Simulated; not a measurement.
Elements on the sites of an ideal rock salt lattice, at a guessed lattice constant:

```
N O Al Ta
1.0
    -4.08040    4.08040    0.00000
    -4.08040    0.00000    4.08040
     0.00000    4.08040    4.08040
N O Al Ta
4 4 4 4
Direct
  0.25000 0.75000 0.75000
  0.75000 0.25000 0.75000
  0.75000 0.75000 0.25000
  0.25000 0.25000 0.25000
  0.75000 0.75000 0.75000
  0.25000 0.25000 0.75000
  0.25000 0.75000 0.25000
  0.75000 0.25000 0.25000
  0.50000 0.00000 0.00000
  0.00000 0.50000 0.00000
  0.00000 0.00000 0.50000
  0.50000 0.50000 0.50000
  0.00000 0.00000 0.00000
  0.50000 0.50000 0.00000
  0.50000 0.00000 0.50000
  0.00000 0.50000 0.50000
```

Cell and atoms were relaxed without symmetry on coarser meshes and computed once more. These are results of an electronic-structure code, DFT PBE, scalar-relativistic, plane waves, PAW, not measurements.

Cutoff 420 eV; k points 7×7×7 on the computed 16-atom cell (Γ-centred); Gaussian smearing, width 0.10 eV; no spin polarisation.

The relaxation ran on 3×3×3 k points with a smearing of 0.1 eV, from sites shaken by 0.02 Å.

Problem. What does the relaxation give?

Solution. A volume of 10.49 Å³/atom and no gap on the mesh. It lies 1.53 eV/atom below the elements' standard states (static lattices, no corrections for gases). The atoms leave their sites by 0.55 Å (root mean square) and 0.79 Å at most, and the cell stretches by up to 23.9 % at fixed volume, so the lattice hasn't survived.

```yaml
crystal:
  lattice:
    - [-5.37973, 5.37940, 0.38962]
    - [-4.94532, 0.82403, 3.99605]
    - [-0.82412, 4.94489, 3.99596]
  atoms:
    - { symbol: N, position: [0.20821, 0.74754, 0.74656] }
    - { symbol: N, position: [0.70797, 0.24635, 0.74455] }
    - { symbol: N, position: [0.70862, 0.74949, 0.24719] }
    - { symbol: N, position: [0.20826, 0.24900, 0.24585] }
    - { symbol: O, position: [0.87467, 0.72940, 0.72950] }
    - { symbol: O, position: [0.37392, 0.23072, 0.72886] }
    - { symbol: O, position: [0.37527, 0.73046, 0.22815] }
    - { symbol: O, position: [0.87479, 0.23156, 0.22732] }
    - { symbol: Al, position: [0.54171, 0.98092, 0.98205] }
    - { symbol: Al, position: [0.04073, 0.48346, 0.98184] }
    - { symbol: Al, position: [0.04246, 0.98104, 0.47875] }
    - { symbol: Al, position: [0.54195, 0.48342, 0.47860] }
    - { symbol: Ta, position: [0.87483, 0.04901, 0.03843] }
    - { symbol: Ta, position: [0.37829, 0.54178, 0.03870] }
    - { symbol: Ta, position: [0.37256, 0.04877, 0.54770] }
    - { symbol: Ta, position: [0.87405, 0.54152, 0.54796] }
```

The final mesh leaves forces up to 0.63 eV/Å and stresses up to 0.6 GPa: the relaxation ran on a coarser mesh, so the cell's shape, its bonds and its energy belong partly to that mesh.

Spin-orbit coupling is left out, which matters for the bands of heavy elements.

Run times: 6 timed runs behind this needed 1.9 s to 4.6 min of wall time each (median 22 s), on 1 to 4 threads of Arm Neoverse V2 (where recorded). Of these: PBE single point, 93 s on 4 threads; PBE cell relaxation, 4.6 min on 4 threads. Launch command of the longest: `dft run input.yaml --threads 4 --pin off --max-ram 9216MiB --backend cpu --events-out ev --progress --plain --runs-dir out`. Each time covers all that its run computed. Some hosts were shared, and the program was a development build.
